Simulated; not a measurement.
# Structure optimisation: osmium, diamond

Method: DFT, revPBE, plane waves (420 eV) with PAW, scalar-relativistic. (PAW data from PBE, frozen cores regenerated.)

k-point mesh 10×10×10, Fermi-Dirac smearing 0.1 eV, no spin polarisation. Cell and atoms relax.

Starting structure:

```
Os
1.0
     0.00000    2.66317    2.66317
     2.66317    0.00000    2.66317
     2.66317    2.66317    0.00000
Os
2
Direct
  0.12500 0.12500 0.12500
  0.87500 0.87500 0.87500
```

Task: What cell does the relaxation end in?

Result: Fd-3m with a = 5.574 Å; 21.64 Å³ per atom against 18.89 at the start (14.6 %).

Task: How much energy does the relaxation gain?

Result: 280.2 meV per atom.

Path of the relaxation (the plane waves are chosen anew near the end, which can shift the energy a little):

```
step  E − E(final) (meV/atom)  V (Å³/atom)  P (GPa)  max force (eV/Å)
   0                   280.15       18.888    36.90             0.000
   1                     1.55       21.788    -1.30             0.000
   2                     0.95       21.675    -0.28             0.000
   3                     0.92       21.644     0.00             0.000
   4                     0.00       21.644     0.03             0.000
```

The revPBE relaxation behind this (2 atoms in its input) took 3.8 s on 2 threads (processor not recorded). The program was a development build.
